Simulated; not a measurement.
# S-33 NMR of the central transition in Ga2S3 under strain

Cell: a COD entry, relaxed with PBE at fixed cell and then changed (z compressed by 3 %, ions relaxed).

```
Ga S
1.0
     5.55350   -3.19750    0.00000
     5.55350    3.19750    0.00000
    -3.63392    0.00000    5.82720
Ga S
4 6
Cartesian
  5.5702 -0.6329 0.7005
  3.7533 0.6329 3.6141
  1.7912 -0.4499 0.6661
  -0.0258 0.4499 3.5797
  1.8945 -2.6758 5.6899
  3.7115 2.6758 2.7763
  1.9279 -0.6324 2.9644
  0.1109 0.6324 5.8780
  7.5022 0.5097 0.0765
  5.6852 -0.5097 2.9901
```

Atoms are numbered from 1 in the order listed; like atoms form one site, named after its first atom.

Level of theory: DFT, PBE, plane waves and PAW, scalar-relativistic, 420 eV cutoff, Γ-centred 8×8×7 k-points, Fermi–Dirac smearing 0.02 eV.

S-33 has I = 3/2 and Q = -69.40 mb (Pyykkö 2018); at 23.5 T its Larmor frequency is ν₀ = 76.9 MHz. Only the quadrupole interaction is simulated: positions count from each site's isotropic chemical shift, and shift anisotropy, dipolar and J coupling are left out.

(1) Give C_Q, η, the quadrupolar product P_Q = |C_Q|(1 + η²/3)^½, the second-order isotropic shift and the breadth of the pattern (static powder) for each S site.

## Answers

(1) 

```tsv
site	first shell	C_Q (MHz)	η	P_Q (MHz)	δ_QIS (ppm)	breadth (kHz)
S5	2 Ga at 2.21 Å, angle 105°	26.1	0.50	27.2	-3129	1677
S7	3 Ga at 2.31–2.32 Å	14.6	0.21	14.7	-916	429
S9	3 Ga at 2.30–2.33 Å	14.5	0.13	14.5	-888	394
```

δ_QIS = −(ν_Q²/30ν₀²)[I(I+1) − 3/4](1 + η²/3) × 10⁶ ppm with ν_Q = 3|C_Q|/[2I(2I−1)]; it falls as 1/B₀² in ppm, and the breadth as 1/B₀ in kHz.

At S7 and S9 V_zz stands upright on the plane through its three neighbours (within 2°) in each case. At S5 V_zz stands upright on the plane of its two bonds (within 2°).

With ν_Q/ν₀ up to 0.17, terms beyond second order are no longer negligible.

The relaxation (4 steps) took 91 s of wall time (5.7 min of CPU time) and 1.6 GiB at its peak, on 4 threads of Intel Xeon Platinum 8488C (Sapphire Rapids) (x86_64; 16 cores open to the job, memory cap 8.0 GiB, no GPU), a shared host with a load of 0.4 a core.
